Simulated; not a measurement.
Computed with DFT PBE, scalar-relativistic, plane waves, PAW. All cells share a 420 eV cutoff and Γ-centred k meshes spaced about 0.3 Å⁻¹ or finer (0.25 for metals, 2π included). Collinear spin where magnetic atoms keep a moment.

Temperature and zero-point effects are left out.

Two forms of Gd2ZrN3 were relaxed alike.

A. (ferromagnetic moments up to 6.8 μB) Space group P4/nmm (No. 129), tetragonal, a = 3.428 Å, c = 14.563 Å. Around Gd on its first site lie 6 N at 2.43–2.49 Å and 4 Zr at 3.39 Å; around Gd on its second site lie 6 N at 2.42–2.63 Å; Zr is surrounded by 2 N at 2.24–2.25 Å, 4 N at 2.42 Å, 8 Zr at 3.36–3.43 Å and 4 Gd at 3.39 Å; around N on its first site lie 1 Zr at 2.24 Å, 4 Gd at 2.43 Å and 1 Gd at 2.63 Å; N on its second site is surrounded by 6 Gd at 2.42–2.50 Å; 1 more site not described.

B. (ferromagnetic moments up to 6.8 μB) Space group P-3m1 (No. 164), trigonal, a = 3.402 Å, c = 8.455 Å. Around Gd lie 6 N at 2.44–2.50 Å, 9 Gd at 3.40–3.49 Å and 3 Zr at 3.41 Å; Zr is surrounded by 6 N at 2.32 Å, 6 Zr at 3.40 Å and 6 Gd at 3.41 Å; N on a site of symmetry 3m is surrounded by 3 Zr at 2.32 Å and 3 Gd at 2.50 Å; N on a site of symmetry -3m is surrounded by 6 Gd at 2.44 Å.

Task: Which is lower in energy, and by how much?

Result: B is lower, by 46 meV/atom. A has Gd and Zr ordered on rock salt sites, space group P4/nmm (No. 129), 14.3 Å³/atom and no gap on its mesh; B has Gd and Zr ordered on rock salt sites, space group P-3m1 (No. 164), 14.1 Å³/atom and no gap. Both come from trial cells of a structure search.

The 4f shell of Gd is treated without a Hubbard U, which places its levels poorly. The magnetic state reached may not be the lowest. With atoms moved at random, B came back. A had no clear such test and can be a saddle point. Some structure types and database cells were kept out of the candidates from the start, so a known form may be missing.

Wall-clock times, where recorded: PBE cell relaxation (2 runs, 6 to 12 atoms), 60 s to 4.7 min each on one thread; PBE phonon run, 13 min on 3 threads. They ran on AMD EPYC 9R45 (Zen 5). Launch command of the longest: `dft run input.yaml --threads 3 --pin off --max-ram 7680MiB --backend cpu --events-out ev --progress --plain --runs-dir out`. The times give a sense of scale, and aren't a controlled comparison. The hosts were shared, so the times are rough. The program was a development build.
